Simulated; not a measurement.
# Structure optimisation: scandium, bcc

Theory: DFT, RPBE, plane waves (420 eV) with PAW, scalar-relativistic. (PAW data from PBE, frozen cores regenerated.)

k-point mesh 12×12×12, Fermi-Dirac smearing 0.1 eV, no spin polarisation. Cell and atoms relax.

Starting structure:

```yaml
crystal:
  lattice:
    - [-1.8420678645, 1.8420678645, 1.8420678645]
    - [1.8420678645, -1.8420678645, 1.8420678645]
    - [1.8420678645, 1.8420678645, -1.8420678645]
  atoms:
    - { symbol: Sc, position: [0.0, 0.0, 0.0] }
hamiltonian:
  xc: rpbe
  pseudopotentials:
    kind: paw
    paw:
      Sc: "pseudopotentials/Sc.paw"
basis:
  ecutwfc: 420
  fft_grid_basis: typed
kpoints:
  mp_grid: { grid: [12, 12, 12], shift: [0, 0, 0] }
magnetization:
  spin_polarized: false
scf:
  occupations: { method: fermi_dirac, width: 0.1 }
relax:
  max_steps: 60
  f_tol: 0.01
  cell: {}
```

**Question.** The pressure at the start is 1.9 GPa. By how much does the volume change?

**Answer.** From 25.00 to 25.93 Å³ per atom, 3.7 %. The final cell has a = 3.729 Å.

**Question.** How much energy does the relaxation gain?

**Answer.** 5.4 meV per atom.

Path of the relaxation (the plane waves are chosen anew near the end, which can shift the energy a little):

```json
{"step": "0", "E − E(final) (meV/atom)": "5.37", "V (Å³/atom)": "25.002", "P (GPa)": "1.91", "max force (eV/Å)": "0.000"}
{"step": "1", "E − E(final) (meV/atom)": "0.25", "V (Å³/atom)": "26.023", "P (GPa)": "-0.18", "max force (eV/Å)": "0.000"}
{"step": "2", "E − E(final) (meV/atom)": "0.18", "V (Å³/atom)": "25.933", "P (GPa)": "-0.01", "max force (eV/Å)": "0.000"}
{"step": "3", "E − E(final) (meV/atom)": "0.00", "V (Å³/atom)": "25.933", "P (GPa)": "-0.01", "max force (eV/Å)": "0.000"}
```

Cost: the RPBE relaxation behind this took 2.2 s of wall time on 2 threads of Arm Neoverse V1. The host was shared, so the time is rough. The program was a development build.
